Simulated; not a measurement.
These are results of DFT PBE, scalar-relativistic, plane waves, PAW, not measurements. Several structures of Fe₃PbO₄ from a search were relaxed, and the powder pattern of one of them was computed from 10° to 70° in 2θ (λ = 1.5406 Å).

Cu Kα1 powder pattern (kinematic, no thermal factors).
2θ (°) (relative intensity): 13.23 (11), 23.26 (25), 26.64 (6), 26.85 (64), 33.13 (51), 35.65 (100), 35.82 (11), 40.43 (13), 43.01 (28), 47.56 (36), 49.58 (3), 53.23 (13), 53.59 (6), 54.87 (5), 55.34 (5), 55.46 (18), 60.38 (13), 60.83 (41), 64.15 (13), 65.61 (8), 69.53 (11)

Question: Which structure gives it?
A.

```cif
data_structure
_symmetry_space_group_name_H-M 'P4mm'
_symmetry_Int_Tables_number 99
_cell_length_a 3.0409
_cell_length_b 3.0409
_cell_length_c 10.6679
_cell_angle_alpha 90.000
_cell_angle_beta 90.000
_cell_angle_gamma 90.000
_cell_volume 98.65
loop_
_atom_site_label
_atom_site_type_symbol
_atom_site_symmetry_multiplicity
_atom_site_Wyckoff_symbol
_atom_site_fract_x
_atom_site_fract_y
_atom_site_fract_z
_atom_site_occupancy
Fe1 Fe 1 b 0.50000 0.50000 0.68691 1
Fe2 Fe 1 b 0.50000 0.50000 0.28003 1
Fe3 Fe 1 a 0.00000 0.00000 0.50033 1
Pb1 Pb 1 a 0.00000 0.00000 0.98254 1
O1 O 1 a 0.00000 0.00000 0.70383 1
O2 O 1 b 0.50000 0.50000 0.49208 1
O3 O 1 a 0.00000 0.00000 0.30332 1
O4 O 1 b 0.50000 0.50000 0.10096 1
```

B.

```cif
data_structure
_symmetry_space_group_name_H-M 'P6/mmm'
_symmetry_Int_Tables_number 191
_cell_length_a 5.0563
_cell_length_b 5.0563
_cell_length_c 5.1107
_cell_angle_alpha 90.000
_cell_angle_beta 90.000
_cell_angle_gamma 120.000
_cell_volume 113.15
loop_
_atom_site_label
_atom_site_type_symbol
_atom_site_symmetry_multiplicity
_atom_site_Wyckoff_symbol
_atom_site_fract_x
_atom_site_fract_y
_atom_site_fract_z
_atom_site_occupancy
Fe1 Fe 3 g 0.50000 0.00000 0.50000 1
Pb1 Pb 1 a 0.00000 0.00000 0.00000 1
O1 O 4 h 0.33333 0.66667 0.73349 1
```

C.

```cif
data_structure
_symmetry_space_group_name_H-M 'P4/mmm'
_symmetry_Int_Tables_number 123
_cell_length_a 3.8209
_cell_length_b 3.8209
_cell_length_c 6.6877
_cell_angle_alpha 90.000
_cell_angle_beta 90.000
_cell_angle_gamma 90.000
_cell_volume 97.64
loop_
_atom_site_label
_atom_site_type_symbol
_atom_site_symmetry_multiplicity
_atom_site_Wyckoff_symbol
_atom_site_fract_x
_atom_site_fract_y
_atom_site_fract_z
_atom_site_occupancy
Fe1 Fe 1 a 0.00000 0.00000 0.00000 1
Fe2 Fe 2 h 0.50000 0.50000 0.81496 1
Pb1 Pb 1 b 0.00000 0.00000 0.50000 1
O1 O 4 i 0.00000 0.50000 0.79066 1
```

Answer: C. Its strongest line, at 2θ = 35.65°, has d = λ/(2 sin θ) = 2.516 Å and is the (1 0 2) reflection of the conventional P4/mmm cell with a = 3.821 Å, c = 6.688 Å. The others have their strongest lines at 26.8° (P6/mmm); 33.9° (P4mm). In energy it is the lowest of those shown.

These are computed cells and needn't be stable.

Run times: 3 of the runs behind this (PBE cell relaxation; inputs of 8 atoms) took 2 to 11 min of wall time each, on one thread of Intel Xeon 6975P-C (Granite Rapids). Launch command: `dft run input.yaml --threads 1 --pin off --max-ram 2560MiB --backend cpu --events-out ev --progress --plain --runs-dir out`. The hosts were shared, so the times are rough. The program was a development build.
